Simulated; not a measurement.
Al₃BAs₄, ordered on the zincblende lattice (R3m) with 8 atoms a cell at its r2SCAN geometry, run at 2 levels of theory. These are computed values for a non-magnetic cell that may be hypothetical; none is a measurement.

The PBE+SOC input:
```yaml
crystal:
  lattice:
    - [1.9343371488, 1.1167900735, 12.7652590464]
    - [-1.9343371488, 1.1167900735, 12.7652590464]
    - [0.0, -2.2335801471, 12.7652590464]
  atoms:
    - { symbol: B, position: [1.0018971491, 0.0018971491, 0.0018971491] }
    - { symbol: Al, position: [0.2538328009, 0.2538328009, 0.2538328009] }
    - { symbol: Al, position: [0.5000269745, 0.5000269745, 0.5000269745] }
    - { symbol: Al, position: [0.746180544, 0.746180544, 0.746180544] }
    - { symbol: As, position: [0.318159467, 0.318159467, 0.318159467] }
    - { symbol: As, position: [0.5638226637, 0.5638226637, 0.5638226637] }
    - { symbol: As, position: [0.8099654444, 0.8099654444, 0.8099654444] }
    - { symbol: As, position: [0.0561149563, 0.0561149563, 0.0561149563] }
kpoints:
  mp_grid: { grid: [8, 8, 8] }
  band_path:
    path:
      - [0.0, 0.0, 0.0]
      - [-0.5, -0.5, -0.5]
      - [-0.5, -0.1717692789, -0.8282307211]
      - [-0.1717692789, 0.1717692789, -0.5]
      - [0.0, 0.0, -0.5]
      - [0.0, 0.3358846395, -0.3358846395]
      - [-0.3358846395, 0.0, -0.6641153605]
      - [-0.5, 0.0, -0.5]
    npoints: 1
hamiltonian:
  xc: pbe
scf:
  occupations: { method: fermi_dirac, width: 0.02 }
  n_extra_bands: 12
magnetization:
  noncollinear: true
  spin_orbit: true
output:
  forces: true
  stress: true
  eigenvalues: true
```

Main results, then, where recorded, the levels near the gap in eV from the Fermi energy (columns number the bands from 0), one row a point of the path (Γ, T, H₂, H₀, L, S₀, S₂, F):
```
Crystal: 8 atoms, lattice volume = 165.457 Å³
Symmetry: 6 space group operations + 6 with time reversal
Magnetic group: BNS 160.66 (UNI 1296)
```
```
Basis set: ecut = 420 eV, 3265 PW (Γ), FFT grids on a1−a3, a2−a3, a3
k-points: 65 of 512 (time reversal used)
SCF converged after 9 iterations
Free energy (F): -21195.136726 eV
Fermi energy:    7.492112 eV
--- Forces (eV/Å), atoms counted from 1 ---
  atom   1  B       0.00000      0.00000    -0.08697
  atom   2  Al      0.00000      0.00000      0.03453
  atom   3  Al      0.00000      0.00000      0.02694
  atom   4  Al      0.00000      0.00000      0.04053
  atom   5  As      0.00000      0.00000      0.13371
  atom   6  As      0.00000      0.00000    -0.02983
  atom   7  As      0.00000      0.00000    -0.02889
  atom   8  As      0.00000      0.00000    -0.09007
--- Stress (GPa, compression-positive) ---
        1.772147       0.000000       0.000000
        0.000000       1.772147       0.000000
        0.000000       0.000000       2.014739
  P = ⅓ Tr σ = 1.8530 GPa (18.530 kbar)
```
```tsv
band_66	band_67	band_68	band_69	band_70	band_71	band_72	band_73	band_74	band_75	band_76	band_77
-0.617	-0.617	-0.312	-0.312	-0.168	-0.168	0.157	0.157	2.151	2.151	2.376	2.376
-0.477	-0.477	-0.456	-0.456	-0.263	-0.263	0.273	0.273	2.281	2.281	2.650	2.650
-2.705	-2.688	-2.411	-2.398	-2.197	-2.182	1.981	1.996	2.177	2.193	2.883	2.898
-2.705	-2.688	-2.411	-2.398	-2.197	-2.182	1.981	1.996	2.177	2.193	2.883	2.898
-2.309	-2.309	-1.688	-1.688	-1.464	-1.464	1.009	1.009	1.463	1.463	2.146	2.146
-2.696	-2.688	-2.422	-2.402	-2.169	-2.163	1.906	1.914	2.424	2.450	2.527	2.551
-2.696	-2.688	-2.422	-2.402	-2.169	-2.163	1.906	1.914	2.424	2.450	2.527	2.551
-1.983	-1.983	-1.566	-1.566	-1.259	-1.259	0.821	0.821	1.101	1.101	1.828	1.828
```

PBE+SOC gives a direct gap of 0.32 eV at Γ.

r2SCAN. Against the first input these blocks differ (the band path and keys that only write files left aside):
```yaml
hamiltonian:
  xc: r2scan
scf:
  occupations: { method: fixed }
  n_extra_bands: 6
```
(magnetization left out)

```
Basis set: ecut = 500 eV, 4181 PW (Γ), FFT grids on a1−a2, a2, −a2+a3
k-points: 65 of 512 (time reversal used)
SCF converged after 8 iterations
Free energy (F): -21238.708444 eV
Fermi energy:    7.039460 eV
--- Forces (eV/Å), atoms counted from 1 ---
  atom   1  B       0.00000      0.00000      0.00270
  atom   2  Al      0.00000      0.00000    -0.00093
  atom   3  Al      0.00000      0.00000    -0.00159
  atom   4  Al      0.00000      0.00000    -0.00227
  atom   5  As      0.00000      0.00000    -0.00039
  atom   6  As      0.00000      0.00000      0.00110
  atom   7  As      0.00000      0.00000      0.00075
  atom   8  As      0.00000      0.00000      0.00058
--- Stress (GPa, compression-positive) ---
       -0.002460       0.000000       0.000000
        0.000000      -0.002460       0.000000
        0.000000       0.000000      -0.004405
  P = ⅓ Tr σ = -0.0031 GPa (-0.031 kbar)
```
```tsv
band_33	band_34	band_35	band_36	band_37	band_38
-0.339	0.000	0.000	0.661	3.013	3.156
-0.329	-0.090	-0.090	0.762	3.053	3.460
-2.519	-2.219	-1.984	2.622	2.823	3.551
-2.519	-2.219	-1.984	2.622	2.823	3.551
-2.065	-1.488	-1.245	1.553	2.083	2.765
-2.514	-2.224	-1.963	2.543	3.074	3.194
-2.514	-2.224	-1.963	2.543	3.074	3.194
-1.788	-1.323	-1.056	1.401	1.662	2.552
```

With r2SCAN the gap is 0.66 eV and direct, at Γ. The mean stress is close to zero (0.00 GPa).

Totals of different functionals, or with and without spin-orbit coupling, can't be compared.

Only the levels marked +SOC include spin-orbit coupling.

Timing: 5 timed runs behind this (inputs of 8 atoms) took 16 s to 1.8 min of wall time each (median 68 s), on 4 threads of Arm Neoverse V2. Of these: PBE band structure, 16 s; r2SCAN single point, 31 s; PBE relaxation, 68 s; r2SCAN relaxation, 1.8 min. Launch command: `dft run input.yaml --threads 4 --pin off --max-ram 6451MiB --backend cpu --events-out ev --progress --plain --runs-dir out`. The times give a sense of scale, and aren't a controlled comparison. The hosts were shared, and the program was a development build.
